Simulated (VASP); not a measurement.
# Bi₂Se₃, vacuum levels of a slab or layer: which settings are enough?

Bi₂Se₃, sheet, 5 atoms in the cell. LDA; PAW potentials Se, Bi_d (LDA set). VASP 6.6.1.

Wanted: face levels within 0.03 eV; gap on the mesh within 0.02 eV; energy within 2 meV/atom.

In-plane mesh in multiples of three: yes; Dipole correction: yes; Starting cell: layer relaxed first with the same functional.

Face levels: vacuum level at each face, counted from the middle of the gap.

POSCAR of the starting run:
```
Bi2Se3
1.0
    4.0828624153      0.0000000000      0.0000000000
    2.0414312077      3.5358625719      0.0000000000
    0.0000000000      0.0000000000     21.9433002944
Se Bi
3 2
Direct
    0.0000000000      0.0000000000      0.5000000000
    0.3333333333      0.3333333333      0.6582100277
    0.6666666667      0.6666666667      0.3417899723
    0.3333333333      0.3333333333      0.4128121329
    0.6666666667      0.6666666667      0.5871878671
```

The series start from vacuum (Å): 15; correction: LDIPOL, IDIPOL 3, DIPOL, AMIN 0.01; k spacing (1/Å): 0.25; Cutoff ENCUT (eV): 320; SCF threshold EDIFF (eV): 1e-7; PREC: Accurate; ALGO: Normal. Each series keeps the choices made before it, and each single choice may use up half of a tolerance.

## Vacuum (Å)

| Vacuum (Å) | Face levels, largest deviation (eV) | Gap on the mesh (eV) | Energy less reference (meV/atom) | SCF iterations | Time (s) |
|---|---|---|---|---|---|
| 9 | 0.000 | 0.799 | 0.0 | 20 | 17 |
| 12 | 0.000 | 0.799 | -0.1 | 23 | 22 |
| 15 | 0.000 | 0.799 | 0.0 | 25 | 19 |
| 25 (reference) | 0.000 | 0.799 | 0.0 | 29 | 50 |

Chosen: 9, the loosest value from which every tighter one stays within half of the tolerance.

## k spacing (1/Å)

| k spacing (1/Å) | Face levels, largest deviation (eV) | Gap on the mesh (eV) | Energy less reference (meV/atom) | SCF iterations | Time (s) |
|---|---|---|---|---|---|
| 0.55 | 0.031 | 0.870 | 0.6 | 20 | 10 |
| 0.35 | 0.031 | 0.870 | 0.6 | 20 | 11 |
| 0.25 | 0.002 | 0.799 | 0.7 | 20 | 17 |
| 0.13 (reference) | 0.000 | 0.792 | 0.0 | 20 | 25 |

Chosen: 0.25.

## Cutoff ENCUT (eV)

| Cutoff ENCUT (eV) | Face levels, largest deviation (eV) | Gap on the mesh (eV) | Energy less reference (meV/atom) | SCF iterations | Time (s) |
|---|---|---|---|---|---|
| 240 | 0.000 | 0.798 | 3.3 | 20 | 12 |
| 280 | 0.000 | 0.798 | 1.3 | 20 | 12 |
| 320 | 0.000 | 0.799 | 1.2 | 20 | 17 |
| 440 (reference) | 0.000 | 0.799 | 0.0 | 20 | 21 |

Chosen: 440; the next looser run is off by more than half of the tolerance, so convergence isn't shown beyond this value.

## SCF threshold EDIFF (eV)

| SCF threshold EDIFF (eV) | Face levels, largest deviation (eV) | Gap on the mesh (eV) | Energy less reference (meV/atom) | SCF iterations | Time (s) |
|---|---|---|---|---|---|
| 1e-5 | 0.000 | 0.799 | 0.0 | 18 | 19 |
| 1e-6 | 0.000 | 0.799 | 0.0 | 19 | 20 |
| 1e-7 | 0.000 | 0.799 | 0.0 | 20 | 21 |
| 1e-8 (reference) | 0.000 | 0.799 | 0.0 | 22 | 24 |

Chosen: 1e-5.

## PREC

| PREC | Face levels, largest deviation (eV) | Gap on the mesh (eV) | Energy less reference (meV/atom) | SCF iterations | Time (s) |
|---|---|---|---|---|---|
| Accurate | 0.000 | 0.799 | 0.0 | 18 | 19 |
| Normal | 0.000 | 0.799 | 0.0 | 18 | 12 |

Chosen: Normal, the fastest of those that stay within half of the tolerance.

## ALGO

| ALGO | Face levels, largest deviation (eV) | Gap on the mesh (eV) | Energy less reference (meV/atom) | SCF iterations | Time (s) |
|---|---|---|---|---|---|
| Normal | 0.000 | 0.799 | 0.0 | 18 | 12 |
| Fast | 0.017 | 0.800 | 0.0 | 14 | 11 |
| All | 0.001 | 0.799 | 0.0 | 18 | 11 |

Chosen: Normal; no other choice that stays within half of the tolerance saves 30 % of the time.

All of these runs have EDIFF = 1e-5, as chosen above, so part of the differences may be unfinished self-consistency or another electronic state.

## All choices together

| Input | Face levels, largest deviation (eV) | Gap on the mesh (eV) | Energy less reference (meV/atom) | Time (s) |
|---|---|---|---|---|
| program defaults, no dipole correction of the potential, 7 A of vacuum, k spacing 0.5 1/A (naive) | 0.009 | 0.830 | -1.0 | 2.3 |
| chosen settings | 0.002 | 0.799 | 0.7 | 12 |
| reference settings throughout | 0.000 | 0.792 | 0.0 | 126 |

The chosen settings stay within the tolerance of the reference run, but the reference itself isn't shown to be converged in: Cutoff ENCUT (eV).

Values of the reference run: Face levels: 5.708, 5.708 eV.

## The input

INCAR:
```
ALGO = Normal
AMIN = 0.01
DIPOL = 0.5 0.5 0.5
EDIFF = 1E-5
ENCUT = 440
GGA = CA
IDIPOL = 3
ISMEAR = 0
KPAR = 4
LASPH = T
LCHARG = F
LDIPOL = T
LREAL = F
LVACPOTAV = T
LVHAR = T
LWAVE = F
NELM = 120
PREC = Normal
SIGMA = 0.05
```

KPOINTS:
```
Automatic mesh
0
Gamma
  9 9 1
  0 0 0
```

POSCAR:
```
Bi2Se3
1.0
    4.0828624153      0.0000000000      0.0000000000
    2.0414312077      3.5358625719      0.0000000000
    0.0000000000      0.0000000000     15.9433002944
Se Bi
3 2
Direct
    0.0000000000      0.0000000000      0.5000000000
    0.3333333333      0.3333333333      0.7177497810
    0.6666666667      0.6666666667      0.2822502190
    0.3333333333      0.3333333333      0.3800004067
    0.6666666667      0.6666666667      0.6199995933
```

Commands:
```
cat potpaw_LDA.64/Se/POTCAR potpaw_LDA.64/Bi_d/POTCAR > POTCAR
mpirun -np 4 vasp_std > vasp.out
```

Limits: Spin-orbit coupling, left out here, moves the band edges of Bi compounds by some tenths of an eV; band edges are those on the mesh, and even and odd meshes hold different points.

The chosen input took VASP 6.6.1 12 s on 4 cores (Intel Xeon Platinum 8375C @ 2.90GHz (Ice Lake)), a shared host.

## An input that fails: coarse mesh that is no multiple of three

It runs to its end, but against the unchanged starting input it is off by 0.011 eV in the face levels, 0.031 eV in the gap on the mesh, 3.6 meV/atom in the energy.

k mesh: 9 × 9 × 1 becomes 4 × 4 × 1; k-point spacing in the plane (1/Å): 0.25 becomes 0.4864; In-plane mesh in multiples of three: yes becomes no.
